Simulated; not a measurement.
## Charge transition levels of Zn started on a Si site in α-quartz SiO2

Supercell of 72 atoms (a = 9.902 Å, b = 9.902 Å, c = 10.886 Å, α = 90.00°, β = 90.00°, γ = 120.00°), the single k point (¼, ¼, ¼) without its symmetry partners, the program with PAW and plane waves, without spin–orbit coupling. Each charge state was relaxed with PBEsol; other functionals are single points on PBEsol atoms; where several starts ran, each row takes the lowest. The valence top and gap of the host come from its small cell on a dense mesh, with the band extrema sought between the mesh points, lined up by the mean potential. Energies hold the monopole and alignment terms (assumed dielectric constant 4.5) and put the Fermi level at the host's valence top.

PBEsol (host gap 5.72 eV):

```csv
charge,energy less that of q = +1 (eV),moment (μB),nearest atoms to the placed atom or the middle of the vacant sites (Å)
+1*,0.000,3.0,"O 1.84, O 1.84, O 1.87, O 1.88"
0,-0.154,2.0,"O 1.84, O 1.84, O 1.85, O 1.85"
−1,0.901,1.0,"O 1.85, O 1.85, O 1.87, O 1.87"
−2,3.519,0 (no spin),"O 1.90, O 1.90, O 1.92, O 1.92"
```

Problem. Where do the PBEsol transition levels lie? A level (q/q′) is [E(q′) − E(q)]/(q − q′).

Solution. Among the charges computed, from the valence top: (+1/0) at -0.15 eV (with a starred state), below the gap; (0/−1) at 1.06 eV; (−1/−2) at 2.62 eV.

HSE06 (host gap 7.67 eV):

```
charge  energy less that of q = +1 (eV)         moment (μB)  nearest atoms to the placed atom or the middle of the vacant sites (Å)
    +1                            0.000  1.0 (absolute 3.2)                                          O 1.85, O 1.85, O 1.87, O 1.88
     0                            0.656                 2.0                                          O 1.84, O 1.84, O 1.85, O 1.85
    −1                            2.438                 1.0                                          O 1.85, O 1.85, O 1.87, O 1.87
    −2                            5.685         0 (no spin)                                          O 1.90, O 1.90, O 1.92, O 1.92
```

Problem. Where do the HSE06 transition levels lie? A level (q/q′) is [E(q′) − E(q)]/(q − q′).

Solution. Among the charges computed, from the valence top: (+1/0) at 0.66 eV; (0/−1) at 1.78 eV; (−1/−2) at 3.25 eV.

Problem. By HSE06 the formation energies against the elements at the valence top are 9.92 eV (q = +1), 10.58 eV (q = 0), 12.36 eV (q = −1), 15.60 eV (q = −2). Which of these states is stable with the Fermi level 3.83 eV above the valence top?

Solution. E(q) + q·E_F gives 13.75 eV (q = +1), 10.58 eV (q = 0), 8.53 eV (q = −1), 7.94 eV (q = −2), so q = −2 (charges beyond the list could lie lower).

* the charge sits partly or wholly in a band of the host, so this cell can't place a level with this state, and a match or miss with it says little.

A level within a few tenths of an eV of an edge may be shallow, or near the edge only because that functional's gap is too small. A cell of this size at one k point can't place a shallow carrier.

Semilocal functionals tend to spread a hole or an electron that a hybrid traps, and a hybrid on PBEsol atoms lacks the distortion that traps it.

By PBEsol the host's top filled band at this k point lies 0.05 eV below the valence top and its lowest empty band 0.81 eV above the conduction edge. A charge in those bands shifts the levels by as much, and the point-charge term doesn't apply to it.

A level outside the gap means that one of its two charge states isn't stable for a Fermi level in the gap, in this cell.

Zinc on the silicon site acts as a deep double acceptor: both functionals put (0/−1) in the lower part of the gap and (−1/−2) somewhat below its middle. Zn(II) brings two valence electrons fewer than Si(IV), so the neutral centre has two holes, most likely in O 2p orbitals of the surrounding oxygens rather than in the closed Zn 3d shell. The moments of 2.0 and 1.0 μB for the neutral and singly negative states fit this picture. Filling the holes lengthens the Zn–O contacts from the neutral state to q = −2, as expected when electrons enter Zn–O antibonding or oxygen lone-pair states.

With the Fermi level at mid-gap the doubly negative state is favoured among those computed, so the centre would need compensation by positive defects. Its formation energy of 7.94 eV argues against appreciable equilibrium incorporation under silicon-rich conditions, but oxidising conditions would lower the cost of replacing silicon. The HSE06 donor level is less secure, since the +1 state has partly opposed spins and a parallel arrangement might lie lower.

Wall-clock times, where recorded: PBEsol single point (5 runs, 2 to 72 atoms), 1.5 to 27 s each on 7 to 8 threads, plus one NVIDIA GB300 GPU for 3 of the runs; PBEsol relaxation (4 runs, 72 atoms), 11 s to 2.4 min each on 7 to 8 threads, plus one NVIDIA GB300 GPU for 2 of the runs; HSE06 single point (9 runs, 2 to 72 atoms), 3.9 s to 23 min each on 2 to 8 threads, plus one NVIDIA GB200 or GB300 GPU for 4 of the runs. They ran on 2 to 8 threads of Arm Neoverse V2 (where recorded), plus one NVIDIA GB200 or GB300 GPU for 9 of the runs. The times give a sense of scale, and aren't a controlled comparison. Some machines were shared with other jobs. The program was a development build.
